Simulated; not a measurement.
Theory: DFT PBE, scalar-relativistic, plane waves, PAW. All cells share a 420 eV cutoff and Γ-centred k meshes spaced at most about 0.3 Å⁻¹ (about 0.25 or finer for metals, 2π included). Cells run with spin keep no moment; the others have no spin polarisation.

These are static total energies at zero pressure.

Problem. Which of these relaxed structures of AlRu is the lowest in energy?
A. Space group Fm-3m (No. 225), cubic, a = 4.982 Å. Around Al lie 6 Ru at 2.49 Å; around Ru lie 6 Al at 2.49 Å.
B. Space group P-6m2 (No. 187), hexagonal, a = 2.896 Å, c = 3.889 Å. Al is surrounded by 6 Ru at 2.56 Å and 6 Al at 2.90 Å; Ru is surrounded by 6 Al at 2.56 Å and 6 Ru at 2.90 Å.

Solution. B. The other, A, lies 0.62 eV/atom higher. Forms: B P-6m2; A rock salt type, Fm-3m. Counting all near atoms (those within 1.25 times the shortest distance at each site; a plus sign parts nearer from farther groups): B has Al 6+6, Ru 6+6; A has Al 6, Ru 6. Both come from invented guesses. The lowest form computed isn't among them: it has the caesium chloride type, space group Pm-3m (No. 221), 13.5 Å³/atom, is reached from a cell as deposited in COD and lies 172 meV/atom below the best shown.

Cells relaxed within their symmetry can be saddle points. Some types were kept out of the candidates beforehand, so the set may lack a known form.
